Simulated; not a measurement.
# Ga₄Bi₃P (ordering on zincblende): the band gap by level of theory

All numbers come from a PAW code. The cell comes from a prototype generator: it can be a known phase or a hypothetical one. No magnetic order is allowed.

An ordered 8-atom cell of Ga₄Bi₃P on the zincblende lattice (I-42m), relaxed with r2SCAN. The symmetry is I-42m (No. 121, tetragonal); conventional cell a = 6.122 Å, c = 12.197 Å, 28.57 Å³ an atom. Around P lie 4 Ga at 2.41 Å; around Ga lie 1 P at 2.41 Å and 3 Bi at 2.72–2.78 Å; around Bi lie 4 Ga at 2.72 Å; around Bi lie 4 Ga at 2.78 Å.

```cif
data_structure
_symmetry_space_group_name_H-M 'I-42m'
_symmetry_Int_Tables_number 121
_cell_length_a 6.1216
_cell_length_b 6.1216
_cell_length_c 12.1973
_cell_angle_alpha 90.000
_cell_angle_beta 90.000
_cell_angle_gamma 90.000
_cell_volume 457.08
loop_
_atom_site_label
_atom_site_type_symbol
_atom_site_symmetry_multiplicity
_atom_site_Wyckoff_symbol
_atom_site_fract_x
_atom_site_fract_y
_atom_site_fract_z
_atom_site_occupancy
P1 P 2 a 0.00000 0.00000 0.00000 1
Ga1 Ga 8 i 0.27554 0.27554 0.38371 1
Bi1 Bi 4 d 0.50000 0.00000 0.25000 1
Bi2 Bi 2 b 0.50000 0.50000 0.00000 1
```

Relaxed lattice by functional, symmetry kept:
```tsv
functional	k mesh	a (Å)	c (Å)	volume (Å³/atom)
PBE	6×6×6	6.208	12.365	29.78
r2SCAN	6×6×6	6.122	12.197	28.57
```

Band edges at fixed r2SCAN geometry:
```csv
level,k mesh,gap (eV),kind,edges,least direct gap (eV)
PBE,6×6×6,none (overlap 0.09),–,–,–
PBE+SOC,6×6×6,none (overlap 0.42),–,–,–
r2SCAN,6×6×6,0,–,–,–
```
All runs use a smearing of 0.02 eV.
Wave cutoffs: 420 eV, 500 eV (r2SCAN).

With r2SCAN the gap closes, the bands meeting at Γ. With PBE+SOC the bands overlap by 0.42 eV (counted from 1, band 102 peaks at Γ and band 103 bottoms out at X): no gap.

No level opens a gap, but no hybrid is among them, and semilocal functionals can close a real gap.

Only the levels marked +SOC include spin-orbit coupling.

Overlapping bands make a metal at that level, for which these meshes are coarse; small forces, stresses and energy differences are uncertain. A small overlap in a semilocal functional can be an artefact that a hybrid or GW lifts.

Timing: 5 timed runs behind this (inputs of 8 atoms) took 17 s to 1.9 min of wall time each (median 36 s), on 2 threads of AMD EPYC 7R13 (Zen 3), plus one NVIDIA H100 GPU for one of the runs. Of these: PBE band structure, 35 s on 2 threads; r2SCAN single point, 36 s on 2 threads; PBE relaxation, 69 s on 2 threads; r2SCAN relaxation, 1.9 min on 2 threads. Launch command of the longest: `dft run input.yaml --threads 2 --pin off --max-ram 20275MiB --backend cpu --events-out ev --progress --plain --runs-dir out`. The times give a sense of scale, and aren't a controlled comparison. The hosts were shared, and the program was a development build.
